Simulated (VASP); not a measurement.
VASP 6.6.1 run: ScBi

INCAR

```
IBRION = 2
ENCUT = 600
LCHARG = .FALSE.
EDIFFG = 0.0001
NSW = 40
LASPH = .TRUE.
EDIFF = 1E-7
SIGMA = 0.02
ISIF = 3
PREC = Accurate
NBANDS = 20
GGA = CA
LREAL = .FALSE.
NELM = 120
ISMEAR = -1
LWAVE = .FALSE.
```

KPOINTS

```
KPOINTS created by Atomic Simulation Environment
0
Monkhorst-Pack
6 6 6
0 0 0
```

POSCAR

```
Sc Bi
 1.0000000000000000
    -0.0000000000000000    3.0170905051549695    3.0170905051549695
     3.0170905051549695   -0.0000000000000000    3.0170905051549695
     3.0170905051549695    3.0170905051549695    0.0000000000000000
 Sc  Bi
   1   1
Cartesian
 -0.0000000000000000  0.0000000000000000  0.0000000000000000
  3.0170905051549695  3.0170905051549695  3.0170905051549695
```

The recommended LDA PAW datasets give the neutral cell 26 valence electrons.

Command

```
mpirun -np 1 vasp_std
```

OSZICAR

```
N       E                     dE             d eps       ncg     rms          rms(c)
DAV:   1     0.280411353456E+03    0.28041E+03   -0.13895E+04  1136   0.167E+03
DAV:   2     0.575680331603E+01   -0.27465E+03   -0.27072E+03  1128   0.479E+02
DAV:   3    -0.136454105544E+02   -0.19402E+02   -0.19069E+02  1504   0.144E+02
DAV:   4    -0.143838252194E+02   -0.73841E+00   -0.73682E+00  1596   0.275E+01
DAV:   5    -0.144144328575E+02   -0.30608E-01   -0.30606E-01  1620   0.581E+00    0.673E+00
DAV:   6    -0.128141302919E+02    0.16003E+01   -0.33195E+00  1532   0.211E+01    0.152E+00
DAV:   7    -0.127870168001E+02    0.27113E-01   -0.16332E-01  1488   0.420E+00    0.937E-01
DAV:   8    -0.127759105563E+02    0.11106E-01   -0.35847E-02  1508   0.218E+00    0.226E-01
DAV:   9    -0.127756667277E+02    0.24383E-03   -0.31180E-03  1512   0.727E-01    0.855E-02
DAV:  10    -0.127756385583E+02    0.28169E-04   -0.35228E-04  1572   0.242E-01    0.295E-02
...
DAV:   1    -0.132748233250E+02   -0.45358E+00   -0.11589E+01  1120   0.521E+01    0.412E+00
DAV:   2    -0.128983564769E+02    0.37647E+00   -0.83356E-01  1432   0.154E+01    0.119E+00
DAV:   3    -0.128431038998E+02    0.55253E-01   -0.13392E-01  1328   0.448E+00    0.436E-01
DAV:   4    -0.128382984692E+02    0.48054E-02   -0.22946E-02  1596   0.189E+00    0.162E-01
DAV:   5    -0.128380648341E+02    0.23364E-03   -0.22863E-03  1456   0.502E-01    0.409E-02
DAV:   6    -0.128380430223E+02    0.21812E-04   -0.30175E-04  1664   0.208E-01    0.212E-02
DAV:   7    -0.128380340017E+02    0.90206E-05   -0.34112E-05  1676   0.867E-02    0.371E-03
DAV:   8    -0.128380339687E+02    0.33006E-07   -0.13856E-06  1728   0.126E-02    0.194E-03
DAV:   9    -0.128380339021E+02    0.66650E-07   -0.12590E-07   984   0.507E-03
   3 F= -.12838034E+02 E0= -.12837652E+02  d E =-.623980E-01
```

From OUTCAR

```
k-points           NKPTS =     28   k-points in BZ     NKDIM =     28   number of bands    NBANDS=     20

   NELECT =      26.0000    total number of electrons

   dimension x,y,z NGX =    36 NGY =   36 NGZ =   36
   dimension x,y,z NGXF=    72 NGYF=   72 NGZF=   72

  energy-cutoff  :      600.00
  volume of cell :       50.85
      direct lattice vectors                 reciprocal lattice vectors
     0.000000000  2.940425835  2.940425835    -0.170043398  0.170043398  0.170043398
     2.940425835 -0.000000000  2.940425835     0.170043398 -0.170043398  0.170043398
     2.940425835  2.940425835 -0.000000000     0.170043398  0.170043398 -0.170043398

 k-points in reciprocal lattice and weights: KPOINTS created by Atomic Simulation Env
   0.08333333  0.08333333  0.08333333       0.009
   0.25000000  0.08333333  0.08333333       0.028
   0.41666667  0.08333333  0.08333333       0.028
  -0.41666667  0.08333333  0.08333333       0.028
  -0.25000000  0.08333333  0.08333333       0.028
  -0.08333333  0.08333333  0.08333333       0.028
   0.25000000  0.25000000  0.08333333       0.028
   0.41666667  0.25000000  0.08333333       0.056
   ...

 E-fermi :   6.5102

 k-point     1 :       0.0833    0.0833    0.0833
  band No.  band energies     occupation
      1     -42.8168      2.00000
      2     -21.7990      2.00000
      3     -21.7970      2.00000
      4     -21.7970      2.00000
      5     -15.6449      2.00000
      6     -15.6449      2.00000
      7     -15.5810      2.00000
      8     -15.5803      2.00000
      9     -15.5803      2.00000
     10      -5.3372      2.00000
     11       6.5655      0.11838
     12       6.9062      0.00000
     13       6.9062      0.00000
     14       7.3953      0.00000
     15       7.3953      0.00000
     16       7.8706      0.00000
     17       8.7270      0.00000
     18       8.7270      0.00000
     19      11.1600      0.00000
     20      13.5252      0.00000

 k-point     2 :       0.2500    0.0833    0.0833
  band No.  band energies     occupation
      1     -42.8159      2.00000
      2     -21.8144      2.00000
      3     -21.8040      2.00000
      4     -21.8013      2.00000
      5     -15.6374      2.00000
      6     -15.6284      2.00000
      7     -15.5784      2.00000
      8     -15.5750      2.00000
      9     -15.5708      2.00000
     10      -4.9741      2.00000
     11       4.6544      2.00000
     12       5.8493      2.00000
     13       5.8508      2.00000
     14       7.4517      0.00000
     15       7.7662      0.00000
     16       8.1281      0.00000
     17       9.1891      0.00000
     18      10.5139      0.00000
     19      12.3835      0.00000
     20      13.8419      0.00000

 k-point     3 :       0.4167    0.0833    0.0833
  band No.  band energies     occupation
      1     -42.8145      2.00000
      2     -21.8359      2.00000
      3     -21.8129      2.00000
      4     -21.8113      2.00000
      5     -15.6203      2.00000
      6     -15.6107      2.00000
      7     -15.5717      2.00000
      8     -15.5633      2.00000
      9     -15.5612      2.00000
     10      -4.2795      2.00000
     11       2.5452      2.00000
     12       4.9663      2.00000
     13       5.0377      2.00000
     14       7.9105      0.00000
     15       8.0455      0.00000
     16       8.3032      0.00000
     17      10.3008      0.00000
     18      11.2793      0.00000
     19      11.9061      0.00000
     20      13.4627      0.00000

 ...

  Total       -0.0028525     -0.0028525     -0.0028525      0.0000000     -0.0000000      0.0000000
  in kB       -0.0898812     -0.0898812     -0.0898812      0.0000000     -0.0000000      0.0000000
  external PRESSURE =      -0.0898812 kB  Pullay stress =       0.0000000 kB

 POSITION                                       TOTAL-FORCE (eV/Angst)
 -----------------------------------------------------------------------------------
      0.00000     -0.00000      0.00000        -0.000000     -0.000000      0.000000
      2.94043      2.94043      2.94043         0.000000      0.000000     -0.000000
 -----------------------------------------------------------------------------------
    total drift:                                0.000000      0.000000      0.000000

  FREE ENERGIE OF THE ION-ELECTRON SYSTEM (eV)
  ---------------------------------------------------
  free  energy   TOTEN  =       -12.8380339021 eV

  energy  without entropy=      -12.8372691614  energy(sigma->0) =      -12.83765153
```

```csv
ionic step,ΔE (meV/atom),volume (Å³),largest force (eV/Å),pressure (GPa),electronic steps
1,0.0,54.93,0.000,-4.57,14
2,-22.8,48.93,0.000,2.90,10
3,-31.2,50.85,0.000,-0.01,9
```

It converged. Results: relaxed cell vector lengths 4.158, 4.158, 4.158 Å; relaxed cell volume 50.85 Å³.

The shifted mesh misses Γ, so a band edge there is missed.

On sound settings the LDA relaxation ends at 50.84 Å³.

The run took about 96 s on one core of a shared host (Intel Xeon Platinum 8488C) and held 0.2 GiB at most.
